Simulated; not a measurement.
An input:

```yaml
crystal:
  lattice:
    - [4.6206892427, 0.0, 0.0]
    - [-2.3103446213, 4.0016342671, 0.0]
    - [0.0, 0.0, 2.7552351158]
  atoms:
    - { symbol: Pt, position: [0.0, 1.0, 0.0] }
    - { symbol: Pt, position: [0.3333333333, 0.6666666667, 0.5] }
    - { symbol: Pt, position: [0.6666666667, 0.3333333333, 0.5] }
hamiltonian:
  xc: rpbe
  pseudopotentials:
    kind: paw
    paw:
      Pt: "pseudopotentials/Pt.paw"
basis:
  ecutwfc: 420
  fft_grid_basis: typed
kpoints:
  mp_grid: { grid: [9, 9, 13], shift: [0, 0, 0] }
magnetization:
  spin_polarized: false
scf:
  occupations: { method: fermi_dirac, width: 0.1 }
  lower_state_search: "off"
output:
  stress: true
```

Output

```
Engine: dft, aarch64-unknown-linux-gnu
Pseudopotentials: kind: paw
Pseudopotential: Pt, paw, valence charge 18, recommended cutoff 420 eV (normal) 
Functional definition: RPBE
  parameter kappa = 0.804
  parameter beta = 0.06672455060314922
  exchange = rpbe_x(kappa = kappa, mu = beta*pi^2/3)
  correlation = pbe_c(beta = beta)
Crystal: 3 atoms, lattice volume = 50.945 Å³
Basis set: ecut = 420 eV, 975 PW (Γ)
Bands: 33, of which v1, the nominal top of the filled ones, is band 27 counted from 1 (26 counted from 0)
Symmetry: 24 space group operations
Space group: P6/mmm (ITA 191), of the structure as read, at distance tolerance 3.7e-5 Å
k-points: 84 of 1053
Non-local potential: Pt, projectors of the file, l = 0: 3, l = 1: 2, l = 2: 2, l = 3: 1
PAW form: soft (Blöchl's): semilocal exchange-correlation on the pseudo side does not see the compensation charge
PAW frozen core: Pt, regenerated for the run's functional, and the local potential with it (the file was generated under x = pbe(κ = 0.804, μ = 0.2195149727645171), c = pbe(β = 0.06672455060314922))
PAW one-centre angular grid: Pt, 590 points (default); XC on 64 Gauss nodes
Initial density: superposition of atomic densities (neutral atoms: chi_scale 0, normalization atom), corrected by the library's trained network
Initial wavefunctions: pseudopotential atomic-orbital guess
Functional: x = rpbe, c = pbe(β = 0.06672455060314922)
SCF iter   1: F=—  HF=-37609.982801 eV  |F-HF|=—  |Δ(HF+E_count)|=         —  Δρ=7.18e-3  dr2=1.90e-2  ethr=1.77e-3  ⟨swp⟩=5.1  Hψ=9493  notcnv=0  defer=23
SCF iter   2: F=—  HF=-37609.984701 eV  |F-HF|=—  |Δ(HF+E_count)|=   1.90e-3  Δρ=3.69e-3  dr2=6.16e-3  ethr=3.52e-5  ⟨swp⟩=2.1  Hψ=4115  notcnv=0  defer=23
SCF iter   3: F=—  HF=-37609.984863 eV  |F-HF|=—  |Δ(HF+E_count)|=   1.62e-4  Δρ=5.83e-4  dr2=2.24e-4  ethr=1.14e-5  ⟨swp⟩=2.3  Hψ=3959  notcnv=0  defer=23
SCF iter   4: F=—  HF=-37609.984855 eV  |F-HF|=—  |Δ(HF+E_count)|=   7.71e-6  Δρ=1.16e-4  dr2=1.28e-5  ethr=4.15e-7  ⟨swp⟩=2.2  Hψ=4190  notcnv=0  defer=23
SCF iter   5: F=—  HF=-37609.984852 eV  |F-HF|=—  |Δ(HF+E_count)|=   2.95e-6  Δρ=3.67e-5  dr2=5.89e-7  ethr=2.37e-8  ⟨swp⟩=2.2  Hψ=4080  notcnv=0  defer=23
SCF iter   6: F=-37609.984852 eV  HF=-37609.984852 eV  |F-HF|=8.04e-9  |Δ(HF+E_count)|=   7.81e-8  Δρ=8.53e-6  dr2=2.83e-8  ethr=1.85e-10  ⟨swp⟩=4.0  Hψ=9039  notcnv=0
SCF 1 converged in 6 iterations: F = -37609.984852 eV  dr2 = 2.83e-8
SCF converged after 6 iterations
Free energy (F): -37609.984852 eV
Harris-Foulkes:  -37609.984852 eV  (|F-HF|=8.04e-9)
Internal energy: -37609.798887 eV  (E = F + TS)
E sigma→0 (E₀):  -37609.891870 eV
Entropy (-TS):   -0.185965 eV (-61.988 meV/atom)
Fermi energy:    19.973347 eV
--- Per-component energies (eV) ---
  E_band       = -538.265530
  E_kinetic    = 1906.119600
  E_local      = -4877.429989  (includes V_loc(G=0)·N_el)
  E_nonlocal   = 598.430872
  E_hartree    = 1800.409221
  E_xc         = -782.838834
  E_vxc        = -903.718726  (∫ρ·V_xc dr)
  E_paw        = -28402.582674  (= ΣΔE_a)
  E_vpaw       = -862.483307  (= ΣTr[D̂ρ^β])
  E_aug_tail   = 0.000573  (compensation charges beyond the density's cutoff)
  E_ewald      = -7851.795691
  E_core_change = -0.111964  (= ΣΔE_core)
  E_smearing   = -0.185965  (= −TS)
  E_closure    = -0.000000  (closes the sum)
  Σ components = -37609.984852   (vs F -37609.984852, Δ=0.00e0)
--- Stress (GPa, compression-positive) ---
       -7.764688       0.000000      -0.000000
       -0.000000      -7.764688      -0.000000
        0.000000      -0.000000      -7.109536
  P = ⅓ Tr σ = -7.5463 GPa (-75.463 kbar)
```

The RPBE equation of state behind this (3 atoms in its input) took 3.1 s on 2 threads (processor not recorded). The program was a development build.
